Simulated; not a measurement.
Method: DFT PBE, scalar-relativistic, plane waves, PAW. Settings: cutoff 420 eV, Γ-centred meshes spaced at most about 0.3 Å⁻¹, and about 0.25 Å⁻¹ or finer for metals (2π included), Gaussian smearing. No spin polarisation.

These are static total energies at zero pressure.

Two forms of Mg4CdS3 were relaxed alike.

A.

```yaml
crystal:
  lattice:
    - [3.60699, 0.00000, 0.00000]
    - [0.00000, 3.60991, 0.00000]
    - [0.00000, 0.00000, 14.20596]
  atoms:
    - { symbol: Mg, position: [0.00000, 0.00000, 0.66905] }
    - { symbol: Mg, position: [0.50000, 0.00000, 0.15545] }
    - { symbol: Mg, position: [0.50000, 0.50000, 0.82427] }
    - { symbol: Mg, position: [0.00000, 0.50000, 0.31730] }
    - { symbol: Cd, position: [0.00000, 0.00000, 0.91341] }
    - { symbol: S, position: [0.50000, 0.00000, 0.33777] }
    - { symbol: S, position: [0.50000, 0.50000, 0.64548] }
    - { symbol: S, position: [0.00000, 0.50000, 0.13727] }
```

B.

```yaml
crystal:
  lattice:
    - [3.90151, -5.52956, 0.00000]
    - [3.90151, 5.52956, 0.00000]
    - [0.00000, 0.00000, 3.68447]
  atoms:
    - { symbol: Mg, position: [0.26210, 0.73790, 0.00000] }
    - { symbol: Mg, position: [0.27021, 0.27021, 0.50000] }
    - { symbol: Mg, position: [0.72979, 0.72979, 0.50000] }
    - { symbol: Mg, position: [0.73790, 0.26210, 0.00000] }
    - { symbol: Cd, position: [0.00000, 0.00000, 0.00000] }
    - { symbol: S, position: [0.50000, 0.50000, 0.00000] }
    - { symbol: S, position: [0.50000, 0.00000, 0.50000] }
    - { symbol: S, position: [0.00000, 0.50000, 0.50000] }
```

Question: Which is lower in energy, and by how much?

Answer: A is lower, by 24 meV/atom. A has space group Pmm2 (No. 25), 23.1 Å³/atom and no gap on its mesh; B has space group Cmmm (No. 65), 19.9 Å³/atom and no gap. Counting S atoms around Cd and Mg (those within 1.25 times the shortest such distance or 1.15 times the sum of covalent radii; the shortest distance is added where it is long for a bond; a slash parts the counts of unlike sites), A has Mg 1/4/5, Cd 2 from 3.7 Å and B has Mg 4/5, Cd 10 from 3.9 Å. Both come from invented guesses. The lowest form computed isn't among them: it has space group P-3m1 (No. 164), 19.8 Å³/atom and lies 141 meV/atom below the best shown.

For metals, differences of a few meV/atom aren't resolved. Weakly bound directions are ill-defined at this level, which has no dispersion term (Pmm2), and this can change margins and order among such cells. Cells relaxed within their symmetry can be saddle points. Some structure types and database cells were kept out of the candidates from the start, so a known form may be missing.
